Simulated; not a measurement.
These are results of DFT PBE, scalar-relativistic, plane waves, PAW, and for the lanthanide a 4f-in-core norm-conserving potential, in the program, not measurements. All cells share a 690 eV cutoff and Γ-centred k meshes spaced at most about 0.3 Å⁻¹ (about 0.25 or finer for metals, 2π included). No spin polarisation in the final relaxations.

Temperature and zero-point effects are left out. All come from trial cells, and lower structures may exist.

**Question.** These unrelaxed guesses for TbBr3 are each relaxed within their symmetry. Order them by the energy at which they end, lowest first.
A.

Space group Cmmm (No. 65). a = 4.019 Å, b = 5.628 Å, c = 11.501 Å, α = 90.00°, β = 90.00°, γ = 90.00°
```csv
atom,site,symmetry,x,y,z
Tb,2a,mmm,0.0000,0.0000,0.0000
Br,4l,mm2,0.5000,0.0000,0.7467
Br,2d,mmm,0.0000,0.0000,0.5000
```

B.

Space group Fm-3m (No. 225). a = 8.716 Å, b = 8.716 Å, c = 8.716 Å, α = 90.00°, β = 90.00°, γ = 90.00°
| atom | site | symmetry | x | y | z |
| --- | --- | --- | --- | --- | --- |
| Tb | 4a | m-3m | 0.0000 | 0.0000 | 0.0000 |
| Br | 4b | m-3m | 0.5000 | 0.0000 | 0.0000 |
| Br | 8c | -43m | 0.2500 | 0.7500 | 0.7500 |

C.

Space group I4/mmm (No. 139). a = 5.418 Å, b = 5.418 Å, c = 10.773 Å, α = 90.00°, β = 90.00°, γ = 90.00°
```csv
atom,site,symmetry,x,y,z
Tb,2a,4/mmm,0.0000,0.0000,0.0000
Br,4d,-4m2,0.0000,0.5000,0.2500
Br,2b,4/mmm,0.5000,0.5000,0.0000
```

D.

Space group P4/mmm (No. 123). a = 4.736 Å, b = 4.736 Å, c = 4.761 Å, α = 90.00°, β = 90.00°, γ = 90.00°
| atom | site | symmetry | x | y | z |
| --- | --- | --- | --- | --- | --- |
| Tb | 1a | 4/mmm | 0.0000 | 0.0000 | 0.0000 |
| Br | 2e | mmm. | 0.0000 | 0.5000 | 0.5000 |
| Br | 1c | 4/mmm | 0.5000 | 0.5000 | 0.0000 |

**Answer.** C (ends in I4/mmm, 0 meV/atom), B (ends in Fm-3m, BiF3 (D0_3) type, 11 meV/atom), A (ends in P4/mmm, 67 meV/atom), D (ends in Pm-3m, 210 meV/atom).

For metals, differences of a few meV/atom aren't resolved. Cells relaxed within their symmetry can be saddle points. Some candidate types were left out of the draw beforehand, so a known form may be missing.

The lanthanide is trivalent by construction, without f bands, f moments or other valences.

Time and hardware: 4 of the runs behind this (PBE cell relaxation; inputs of 4 atoms) needed 31 s to 3.1 min of wall time each, on one thread of Arm Neoverse N1. Launch command: `dft run input.yaml --threads 1 --pin off --max-ram 2560MiB --backend cpu --events-out ev --progress --plain --runs-dir out`. The hosts were shared, and the program was a development build.
